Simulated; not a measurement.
# Photoemission of Ca on a BP sheet in every 8 sites

Wanted: the XPS lines and the band structure of Ca on a BP sheet in every 8 sites.

Calculated with an electronic-structure code; DFT, PBEsol, plane-wave PAW, default files, scalar-relativistic.

### 1. Set-up

The cell holds 2 atoms: 1 B and 1 P. Its edges and angles: a = 3.210 Å, b = 3.210 Å, c = 16.000 Å, α = 90.0°, β = 90.0°, γ = 120.0°. It derives from BP. Vacuum lies along c.

### 2. The plain sheet

The plain sheet, as typed and not relaxed, is the reference.

Input file input.yaml:

```yaml
crystal:
  lattice:
    - [3.21, 0.0, 0.0]
    - [-1.605, 2.7799415461, 0.0]
    - [0.0, 0.0, 16.0]
  atoms:
    - { symbol: B, position: [0.3333333333, 0.6666666667, 0.5] }
    - { symbol: P, position: [0.6666666667, 0.3333333333, 0.5] }
kpoints:
  mp_grid: { grid: [24, 24, 1] }
  band_path:
    path:
      - [0.3333333333333, 0.3333333333333, 0.0]
      - [0.0, 0.0, 0.0]
      - [0.5, 0.0, 0.0]
      - [0.3333333333333, 0.3333333333333, 0.0]
    npoints: 20
scf:
  occupations: { method: fermi_dirac, width: 0.03 }
  n_extra_bands: 8
hamiltonian:
  xc: pbesol
  pseudopotentials: { kind: paw }
output:
  forces: true
  write_potential: true
  volumetric_format: []
  efg: { contact_densities: true }
  dos:
    projected: true
    de: 0.05
    e_range: [-30, 12]
    method: { smearing: { sigma: 0.1, scheme: gaussian } }
  fatbands: true
```

On the command line:

```sh
> dft run input.yaml --threads 4 --pin off --max-ram 6144MiB --backend cpu --events-out ev --progress --plain --runs-dir out
```

Numbers of over 12 decimals in the logs are rounded to 6 here.

The log of the run:

```text
scf.n_extra_bands = 8 over 4 filled bands (N_el = 8.0): the run solves 12 bands
Engine: dft, aarch64-unknown-linux-gnu
Pseudopotentials: kind: paw
Pseudopotential: B, paw, valence charge 3, recommended cutoff 420 eV (normal), B.paw
Pseudopotential: P, paw, valence charge 5, recommended cutoff 420 eV (normal), P.paw
Functional definition: PBEsol
  exchange = pbesol_x
  correlation = pbesol_c
Crystal: 2 atoms, lattice volume = 142.778 Å³
Basis set: ecut = 420 eV, 2825 PW (Γ), exchange–correlation on 48×48×216 points (8 copies of the dense FFT grid, shifted against one another)
Bands: 12, of which v1, the nominal top of the filled ones, is band 4 counted from 1 (3 counted from 0)
Symmetry: 12 space group operations
Space group: P-6m2 (ITA 187), of the structure as read, at distance tolerance 5.2e-5 Å
k-points: 61 of 576 (time reversal used)
Non-local potential: B, projectors of the file, l = 0: 2, l = 1: 2, l = 2: 1
Non-local potential: P, projectors of the file, l = 0: 2, l = 1: 2, l = 2: 2
PAW form: soft (Blöchl's): semilocal exchange-correlation on the pseudo side does not see the compensation charge
PAW frozen core: B, regenerated for the run's functional, and the local potential with it (the file was generated under x = pbe(κ = 0.804, μ = 0.219515), c = pbe(β = 0.066725))
PAW frozen core: P, regenerated for the run's functional, and the local potential with it (the file was generated under x = pbe(κ = 0.804, μ = 0.219515), c = pbe(β = 0.066725))
PAW one-centre angular grid: B, 110 points (default); XC on 64 Gauss nodes
PAW one-centre angular grid: P, 110 points (default); XC on 64 Gauss nodes
Initial density: superposition of atomic densities (neutral atoms: chi_scale 0, normalization atom), corrected by the library's trained network
Initial wavefunctions: pseudopotential atomic-orbital guess
Functional: x = pbesol(κ = 0.804, μ = 0.123457), c = pbesol(β = 0.046)
SCF iter   1: F=—  HF=-892.619367 eV  |F-HF|=—  |Δ(HF+E_count)|=         —  Δρ=1.40e-3  dr2=2.62e-3  ethr=1.77e-3  ⟨swp⟩=6.9  Hψ=6389  notcnv=0  defer=11
preconditioner: auto → none  [insulator: Δε(μ)=0.846 eV  Ē_g=12.975 eV  σ=0.030 eV  W_gap=1.00  n_scr=8 (ndim 8)  ℏωp=8.8 eV  f_vac=0.700  D(μ)=0.00/eV (n_scr^D=0)  ε∞_Penn≈1.5]
SCF iter   2: F=—  HF=-892.621486 eV  |F-HF|=—  |Δ(HF+E_count)|=   2.12e-3  Δρ=6.02e-4  dr2=4.78e-4  ethr=3.28e-5  ⟨swp⟩=3.0  Hψ=1887  notcnv=0  defer=138
SCF iter   3: F=—  HF=-892.621938 eV  |F-HF|=—  |Δ(HF+E_count)|=   4.52e-4  Δρ=1.40e-4  dr2=3.85e-5  ethr=5.97e-6  ⟨swp⟩=2.8  Hψ=1148  notcnv=0  defer=138
SCF iter   4: F=—  HF=-892.621940 eV  |F-HF|=—  |Δ(HF+E_count)|=   1.68e-6  Δρ=5.20e-5  dr2=3.88e-6  ethr=4.82e-7  ⟨swp⟩=2.3  Hψ=823  notcnv=0  defer=138
SCF iter   5: F=—  HF=-892.621943 eV  |F-HF|=—  |Δ(HF+E_count)|=   2.98e-6  Δρ=1.81e-5  dr2=4.90e-7  ethr=4.85e-8  ⟨swp⟩=2.0  Hψ=1046  notcnv=0  defer=138
iter 6 met the thresholds in force, and the SCF goes on: an eigenvalue changes by 42.14 meV, over its tolerance of 10.00 meV (output.eigenvalues, Limitations)
SCF iter   6: F=-892.621944 eV  HF=-892.621944 eV  |F-HF|=9.29e-8  |Δ(HF+E_count)|=   9.55e-7  Δρ=3.09e-6  dr2=1.06e-8  ethr=1.25e-9  ⟨swp⟩=17.7  Hψ=6362  notcnv=0
SCF iter   7: F=-892.621944 eV  HF=-892.621944 eV  |F-HF|=5.64e-10  |Δ(HF+E_count)|=   9.64e-8  Δρ=1.48e-6  dr2=3.02e-9  ethr=1.33e-10  ⟨swp⟩=11.2  Hψ=4920  notcnv=0
SCF 1 converged in 7 iterations: F = -892.621944 eV  dr2 = 3.02e-9
  greatest PAW one-centre occupation: 0.774 electrons in one spin orbital (limit 2), on the P atom at site 1 (counted from 0), in its partial waves of l = 0
NSCF: frozen V_eff on 61 k-points
SCF converged after 7 iterations
an eigenvalue changed by more than its tolerance at an iteration that met the thresholds in force, so the SCF went on 1 time: the last check found none over its tolerance
Free energy (F): -892.621944 eV
Harris-Foulkes:  -892.621944 eV  (|F-HF|=5.64e-10)
Internal energy: -892.621944 eV  (E = F + TS)
E sigma→0 (E₀):  -892.621944 eV
Fermi energy:    -2.424644 eV
--- Per-component energies (eV) ---
  E_band       = -71.040621
  E_kinetic    = 118.343722
  E_local      = -1423.246427  (includes V_loc(G=0)·N_el)
  E_nonlocal   = 46.171944
  E_hartree    = 647.887804
  E_xc         = -92.179033
  E_vxc        = -97.617579  (∫ρ·V_xc dr)
  E_paw        = -629.759393  (= ΣΔE_a)
  E_vpaw       = -10.467501  (= ΣTr[D̂ρ^β])
  E_aug_tail   = 0.000000  (compensation charges beyond the density's cutoff)
  E_ewald      = 440.098631
  E_core_change = 0.060807  (= ΣΔE_core)
  E_smearing   = -0.000000  (= −TS)
  E_closure    = -0.000000  (closes the sum)
  Σ components = -892.621944   (vs F -892.621944, Δ=0.00e0)
--- Forces (eV/Å), atoms counted from 1 ---
  atom   1  B      0.00000000    -0.00000000     0.00000000
  atom   2  P     -0.00000000    -0.00000000     0.00000000
  max |Σ_I F_I| component: 3.70e-16 eV/Å
--- PAW observables at the nuclei: V_zz in 10²¹ V/m², potentials from the cell's mean, atoms counted from 1 ---
  atom   1  B  V_zz =    +1.800508   η = 0.0000   by run symmetry: allowed
            electrostatic potential = -313.010489 V   contact ρ = 481.966807 e/Å³
  atom   2  P  V_zz =    +1.270894   η = 0.0000   by run symmetry: allowed
            electrostatic potential = -1483.097972 V   contact ρ = 15957.157475 e/Å³
--- Band table (eV; the first three rows and the last of 61) ---
  k-point 0: bands = [-16.5489, -7.0380, -4.4974, -4.4974, 0.9724, 1.7611, 1.7611, 2.2262, ... 4 higher]
  k-point 1: bands = [-16.5224, -7.0092, -4.6398, -4.5521, 1.0019, 1.7082, 1.8720, 2.2591, ... 4 higher]
  k-point 2: bands = [-16.4431, -6.9229, -5.0349, -4.7042, 1.0854, 1.5780, 2.1924, 2.3577, ... 4 higher]
  k-point 60: bands = [-13.1043, -10.7442, -9.1731, -2.8586, -1.9903, 3.4272, 4.4368, 5.5113, ... 4 higher]
```

The job ended after 7.7 s (4 threads of Arm Neoverse V2, shared host; peak memory 0.51 GiB; 28 s of CPU time).

In the SCF lines HF is the Harris–Foulkes energy and dr2 the Hartree energy of the density residual, in eV; the loop may stop once dr2 is under the threshold and the program's other checks hold. Hψ counts applications of the Hamiltonian.

Numbers from this step:

| Property | Result |
| --- | --- |
| free energy | -892.6219 eV |
| Fermi energy | -2.425 eV |
| gap by band count | 0.8683 eV |
| symmetry operations | 12 |
| zero of energy | Fermi level |
| share of occupied states in no projected shell | 0.0108 of the occupied states in the window |
| DOS at the Fermi level | 0 states/eV/cell |
| gap on the path | 0.868 eV |
| ionisation potential, upper face | 5.173 eV |
| upper vacuum level less the lowest empty level (Kohn–Sham affinity) | 4.305 eV |
| ionisation potential, lower face | 5.173 eV |

The electronic bands at the labelled points (eV, zero at the Fermi level; v1 is the highest filled band, c1 the lowest empty one):

```csv
point,v4,v3,v2,v1,c1,c2,c3,c4
K,-10.68,-8.32,-6.75,-0.43,0.43,5.85,6.86,7.94
halfway,-12.89,-5.71,-4.24,-3.27,4.11,4.37,5.01,6.01
Γ,-14.12,-4.61,-2.07,-2.07,3.40,4.19,4.19,4.65
halfway,-13.19,-5.39,-3.60,-3.28,3.06,4.59,4.68,5.85
M,-11.32,-8.77,-4.08,-1.50,1.00,2.36,7.44,8.42
halfway,-11.08,-8.56,-5.45,-1.16,0.93,4.36,7.04,7.63
K,-10.68,-8.32,-6.75,-0.43,0.43,5.85,6.86,7.94
```

Of the projections kept (B1, P2, not projected), the largest for each band there; the rest of the weight can lie on other orbitals:

| point | v4 | v3 | v2 | v1 | c1 | c2 | c3 | c4 |
| --- | --- | --- | --- | --- | --- | --- | --- | --- |
| K | P2 0.56 | P2 0.53 | P2 0.50 | P2 1.00 | B1 0.96 | not projected 1.00 | not projected 0.48 | not projected 0.94 |
| Γ | P2 0.55 | P2 0.54 | B1 0.57 | B1 0.57 | not projected 0.99 | P2 0.55 | P2 0.55 | not projected 0.98 |
| M | P2 0.53 | P2 0.56 | B1 0.50 | P2 0.66 | B1 0.60 | B1 0.47 | not projected 0.97 | not projected 0.99 |
| K | P2 0.56 | P2 0.53 | P2 0.50 | P2 1.00 | B1 0.96 | not projected 1.00 | not projected 0.48 | not projected 0.94 |

The electronic bands as a text plot (rows in eV, shown from -8.4 to 5.3 only):

```
    5.1 |        ++++  + +++++++++++++++ + ++               +
    4.5 |          ++++++    +++++++     ++                +
    3.9 |           +  ++++++++++++++++++  ++             +
    3.3 |         ++       ++++++++++++++++  ++         ++
    2.8 |        +                         +++++++     +
    2.2 |       +                               +++++++
    1.6 |    +++                                  +
    1.0 |  ++                                      +++++++++++
    0.5 |++                                                   +++
   -0.1 |
   -0.7 |***                                                 ****
   -1.3 |   **                                       ********
   -1.8 |     ***              ***                ***
   -2.4 |        *         ***** ******        ***
   -3.0 |         ***   *****       ** ***  ***
   -3.6 |            ***  *           *  *******
   -4.1 |           *** *****        ****       ********
   -4.7 |         **   *     ********   **              **
   -5.3 |       **   **                   *               *
   -5.9 |    ***    *                      *               **
   -6.4 | ***     **                        *                ***
   -7.0 |*       *                           ***                *
   -7.6 |     ***                               *
   -8.1 |*****                                   **          ****
         K                      Γ                    M          K
```

The DOS has structure finer than the step of the table below, so its rows give means over 1 eV, whole bins alone (the curve runs from -15.8 to 6.88 eV). Peaks (eV: height): total 4.0: 1.71, 5.3: 2.30, 5.9: 2.65, 6.7: 2.91; P 3p -8.3: 0.587, -4.1: 0.837, -1.6: 0.585, -1.3: 0.626; B 2p -4.1: 0.788, -2.9: 0.499, 1.0: 0.589, 4.0: 0.536; P 3s -12.5: 0.281, -12.2: 0.296, -11.8: 0.343, -11.2: 0.537; B 2s -13.9: 0.188, -8.3: 0.383, 2.6: 0.215, 3.0: 0.220.

Table of DOS by E, zero at the Fermi level; means over each step; values in states/eV/cell:

| E (eV) | total | P 3p | B 2p | P 3s | B 2s |
| --- | --- | --- | --- | --- | --- |
| -15 | 0 | 0 | 0 | 0 | 0 |
| -14 | 0.301 | 0.0128 | 0.0219 | 0.150 | 0.113 |
| -13 | 0.510 | 0.0474 | 0.0944 | 0.226 | 0.136 |
| -12 | 0.617 | 0.0541 | 0.173 | 0.277 | 0.105 |
| -11 | 0.572 | 0.0212 | 0.209 | 0.290 | 0.0466 |
| -10 | 3.0e-4 | 1.0e-6 | 1.3e-4 | 1.7e-4 | 1.7e-6 |
| -9 | 0.192 | 0.104 | 0.0242 | 0.00289 | 0.0575 |
| -8 | 0.692 | 0.348 | 0.0957 | 0.0333 | 0.205 |
| -7 | 0.404 | 0.188 | 0.105 | 0.0313 | 0.0749 |
| -6 | 0.545 | 0.255 | 0.200 | 0.0267 | 0.0563 |
| -5 | 0.728 | 0.343 | 0.304 | 0.0240 | 0.0486 |
| -4 | 1.31 | 0.652 | 0.600 | 0.0134 | 0.0266 |
| -3 | 0.954 | 0.487 | 0.440 | 0.00460 | 0.00941 |
| -2 | 0.760 | 0.442 | 0.308 | 3.5e-4 | 7.9e-4 |
| -1 | 0.402 | 0.286 | 0.113 | 0 | 0 |
| 0 | 0.0247 | 0.0118 | 0.0124 | 0 | 0 |
| 1 | 0.564 | 0.164 | 0.362 | 0 | 0 |
| 2 | 0.487 | 0.157 | 0.237 | 0.0223 | 0.0264 |
| 3 | 0.994 | 0.208 | 0.287 | 0.152 | 0.152 |
| 4 | 1.42 | 0.269 | 0.369 | 0.157 | 0.0905 |
| 5 | 1.60 | 0.224 | 0.252 | 0.0773 | 0.0599 |
| 6 | 2.01 | 0.189 | 0.175 | 0.0800 | 0.107 |

Maxima picked by a test of local sharpness, so broad peaks and shoulders can be missing; peaks within 0.45 eV of a curve's cut are left out. Valence peaks, by row:

```csv
photon energy (eV),binding energy (eV),height (% of the maximum within 13 eV),main shell,its share (%)
21.2,8.25,37.05,B 2s,40.17
21.2,4.05,100,B 2p,75.89
21.2,1.65,49.42,B 2p,68.19
100,11.5,63.99,P 3s,62.03
100,8.3,76.67,P 3p,50.06
100,4.1,100,P 3p,75.35
100,1.6,63.14,P 3p,87.3
1487,11.4,100,P 3s,93.38
1487,8.25,36.32,P 3p,41.17
1487,5.85,24.59,P 3p,49.33
1487,4.1,36.97,P 3p,79.68
1487,1.55,22.19,P 3p,97.18
2984,11.4,100,P 3s,96
2984,8.2,24.78,P 3s,41.76
2984,4.15,20.57,P 3p,65.76
2984,1.6,10.54,P 3p,94.84
9252,11.4,100,P 3s,97.96
9252,8.1,17,P 3s,65.32
```

From the valence-band maximum. The planar mean, electrostatic potential by z:

```csv
z (Å),"planar mean, electrostatic potential (eV)"
0,5.17
1,5.17
2,5.17
3,5.17
4,5.17
5,5.17
6,4.99
7,1.52
8,-20.5
9,1.52
10,4.99
11,5.17
12,5.17
13,5.17
14,5.17
15,5.17
```

The spectra weight each projected shell by its atomic cross section (Dirac–Hartree–Slater) and angular factor, for linear light with the analyser at 0° from the polarisation. Broadening, on top of any smearing of the DOS itself: a Gaussian of 0.3 eV and a Lorentzian of 0.05 eV plus 0.05 times the binding energy (full widths), Fermi edge at 300 K. Each atom is damped by exp[−depth/(λ cos θ)], θ = 45° from the normal, λ from the universal curve. Curves are cut 10 eV under the photon energy, above any shell that the free atom's threshold puts out of reach, or at the lower edge of the window: 11.2 eV at 21.2 eV, 15.8 eV at 100 eV, 15.8 eV at 1486.7 eV, 15.8 eV at 2984.3 eV and 15.8 eV at 9251.7 eV. Dipole terms alone, which is rough above 3 keV; no background, satellites or final-state effects.

Share of each shell in the spectrum's area (%), by photon energy:

```csv
shell,21.2 eV,100 eV,1486.7 eV,2984.3 eV,9251.7 eV
B 2s,8.7,19.1,9.7,7.7,5.1
B 2p,67.0,10.4,0.2,0.1,0.0
P 3s,0.4,19.4,62.5,76.9,90.1
P 3p,23.9,51.1,27.6,15.3,4.8
```

[end of part 1 of 4]

[Logs are printed without paths, hosts, clocks, repeated set-up lines and the standing remarks that a program may print on its own settings, such as how far it seeks lower states.]

[Hosts, paths, dates, database ids (printed as entryN), source tags and the programs' standing remarks are cut or masked in the printed files.]

[Maps of the electrostatic potential energy from the program leave out the sawtooth potential of an applied field or a dipole correction, so their vacuum need not be flat; work functions include it.]
